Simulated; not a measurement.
All numbers below come from DFT PBE, scalar-relativistic, plane waves, PAW. All cells share a 420 eV cutoff and Γ-centred k meshes spaced at most about 0.3 Å⁻¹ (about 0.25 or finer for metals, 2π included). No spin polarisation.

Each guess is relaxed in cell and atoms at zero pressure, on a coarse mesh first where it starts far from rest and then on a converged one. The steps can't lower the symmetry of the start, but it can rise. Energies are static (0 K, no zero-point motion).

Two unrelaxed guesses for BeSi:

A.

```xyz
2
Lattice="2.8902 0.0000 0.0000 -1.4451 2.5030 0.0000 0.0000 0.0000 3.1252" Properties=species:S:1:pos:R:3 pbc="T T T"
Be    0.0000    0.0000    1.5626
Si    0.0000    0.0000    0.0000
```

B.

```xyz
2
Lattice="2.4845 0.0000 0.0000 -1.2422 2.1516 0.0000 0.0000 0.0000 8.1142" Properties=species:S:1:pos:R:3 pbc="T T T"
Be    0.0000    0.0000    0.0000
Si    0.0000    0.0000    4.0571
```

Task: Do they relax into the same structure? If not, which is lower?

Result: Yes. Both fall into one structure. A: P6/mmm at 11.3 Å³/atom → P6/mmm at 13.0 Å³/atom; B: P6/mmm at 21.7 Å³/atom → P6/mmm at 13.0 Å³/atom. Conventional cell: a = 2.483 Å, c = 4.874 Å. Be is surrounded by 2 Si at 2.44 Å and 6 Be at 2.48 Å; Si is surrounded by 2 Be at 2.44 Å and 6 Si at 2.48 Å.

```xyz
2
Lattice="2.4825 0.0000 0.0000 -1.2413 2.1499 0.0000 0.0000 0.0000 4.8737" Properties=species:S:1:pos:R:3 pbc="T T T"
Be    0.0000    0.0000    2.4368
Si    0.0000    0.0000    0.0000
```

Ends held by symmetry can be saddle points. This end isn't the lowest form computed: that has the CuPt (L1_1) type, space group R-3m (No. 166) and lies 0.32 eV/atom below it. Even the lowest of the cells shown lies +0.70 eV/atom against the elements. Some structure types and database cells were kept out of the candidates from the start, so a known form may be missing.
